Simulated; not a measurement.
## What a trial cell of Mg5Te3 relaxes into

Theory: DFT PBE, scalar-relativistic, plane waves, PAW. Cutoff 420 eV, Gaussian smearing, Γ-centred meshes. Cell and atoms relax first on a coarse mesh, the cell is then made exact in the group found at 0.06 to 0.08 Å, and last on a converged mesh; the steps can't lower the symmetry of their start. No spin polarisation.

The cell of Mg5Te3 is invented: species swapped into a database cell of Yb3Si5 (P-62m, No. 189), with Te on the Yb sites and Mg on the Si sites. Its size is a rough estimate.

```cif
data_structure
_symmetry_space_group_name_H-M 'P-62m'
_symmetry_Int_Tables_number 189
_cell_length_a 7.5190
_cell_length_b 7.5190
_cell_length_c 4.6128
_cell_angle_alpha 90.000
_cell_angle_beta 90.000
_cell_angle_gamma 120.000
_cell_volume 225.84
loop_
_atom_site_label
_atom_site_type_symbol
_atom_site_symmetry_multiplicity
_atom_site_Wyckoff_symbol
_atom_site_fract_x
_atom_site_fract_y
_atom_site_fract_z
_atom_site_occupancy
Mg1 Mg 2 d 0.66667 0.33333 0.50000 1
Mg2 Mg 3 g 0.00000 0.31773 0.50000 1
Te1 Te 3 f 0.00000 0.66407 0.00000 1
```

The zero of energy is the elements' standard structures at the same level; no fitted shifts are applied.

Q: Describe the relaxed structure.

A: The symmetry stays P-62m (No. 189). The volume per atom shrinks by 9.5 %, from 28.2 to 25.6 Å³. The shortest distance goes from 2.57 Å (Mg–Mg) to 2.93 Å (Mg–Mg). The ratio c/a of the conventional cell changes by a factor of 0.84. Conventional cell: a = 7.695 Å, c = 3.986 Å. Around Mg on a site of symmetry -6 lie 3 Mg at 3.10 Å and 6 Te at 3.13 Å; Mg on a site of symmetry m2m is surrounded by 4 Mg at 2.93–3.10 Å, 4 Te at 3.21 Å and 2 Te at 3.69 Å; Te is surrounded by 8 Mg at 3.13–3.21 Å.

```
CELL_PARAMETERS angstrom
7.69539 0.00000 0.00000
-3.84770 6.66441 0.00000
0.00000 0.00000 3.98575
ATOMIC_POSITIONS crystal
Mg 0.66667 0.33333 0.50000
Mg 0.33333 0.66667 0.50000
Mg 0.00000 0.21967 0.50000
Mg 0.21967 0.00000 0.50000
Mg 0.78033 0.78033 0.50000
Te 0.00000 0.62381 0.00000
Te 0.37619 0.37619 0.00000
Te 0.62381 0.00000 0.00000
```

Q: How does it come out in energy, and is it a metal?

A:

| Property | Result |
| --- | --- |
| Formation energy | −0.32 eV/atom |
| Gap on the 6×6×8 mesh of the 8-atom cell | 0 eV (a metal) |

The last run used Gaussian smearing of 0.10 eV. These runs have no spin–orbit coupling, which can matter for Te. The reference form of Te is held partly by dispersion forces, which this level lacks. Symmetry constrained the relaxation, so the result can be a saddle point. Another cell of the same search, in R3m, lies 69 meV/atom lower, so this cell isn't the stable form at this level.

Cost: 3 of the runs behind this (PBE cell relaxation; inputs of 8 atoms) took 84 s to 4.5 min of wall time each, on one thread of Intel Xeon Platinum 8259CL (Skylake/Cascade Lake). Launch command: `dft run input.yaml --threads 1 --pin off --max-ram 2560MiB --backend cpu --events-out ev --progress --plain --runs-dir out`. The hosts were shared, so the times are rough. The program was a development build.
